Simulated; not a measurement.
**Nb5Si3: reading a single point**

```xyz
16
Lattice="-0.0639 0.0930 5.0710 5.1555 -4.9469 2.3805 5.1037 4.8311 -2.5067" Properties=species:S:1:pos:R:3 pbc="T T T"
Si    6.8330    1.6063    2.5189
Si    3.2224    1.7805   -0.1481
Si    3.4660   -1.6177    2.3552
Si    7.0054   -1.5372    4.9352
Nb    5.8600   -2.7619    2.2838
Nb    8.0379    0.5954   -0.2965
Nb    4.4001    2.8313    2.6079
Nb    2.1877   -0.6553    4.9583
Nb    5.8002    2.8289   -0.1952
Nb    8.1106   -0.8522    2.3522
Nb    4.3353   -2.7057    4.9609
Nb    2.2898    0.8148    2.4952
Si    0.0423   -0.0300    1.1551
Si    0.0018    0.0856    3.7135
Nb    5.0220    0.0784    3.7602
Nb    5.0129    0.0977    1.1993
```

The numbers come from plane-wave PAW DFT: PBE, no spin polarisation, 420 eV, 4×3×3 Γ-centred k points, fermi-dirac occupations (width 0.1 eV). Nothing was relaxed.

**Formation energy.** -0.49 eV an atom against the elements' usual phases (free molecules for gases, crystals otherwise, with no correction for O₂ or N₂), so it is bound against them; other compounds may still compete. Relaxing would lower it.
**Stress.** The pressure is 5.2 GPa (compression positive), so with the atoms held at these fractions the cell would first expand; the forces are large, so a full relaxation may end otherwise. The principal stresses -3.5, 5.1, 13.9 GPa differ, so its shape would change too.
**At the Fermi level.** It is a metal, with about 8.5 states/eV a cell as the mean within 0.25 eV of the Fermi level, mostly Nb d (81 %).
**Forces.** The largest is on Nb9: 4.10 eV/Å, components (1.93, -2.48, 2.63). It makes 161° with the line to a nearest neighbour, Si13 at 2.38 Å, pointing away from it.

Origin: a strained cell with displaced atoms, so it need not be a known compound. Caveats: the k mesh is coarse if the cell is a metal; atoms or cell far from equilibrium.

The run behind this (16 atoms in its input) took 75 s on 2 threads (processor not recorded). The program was a development build.
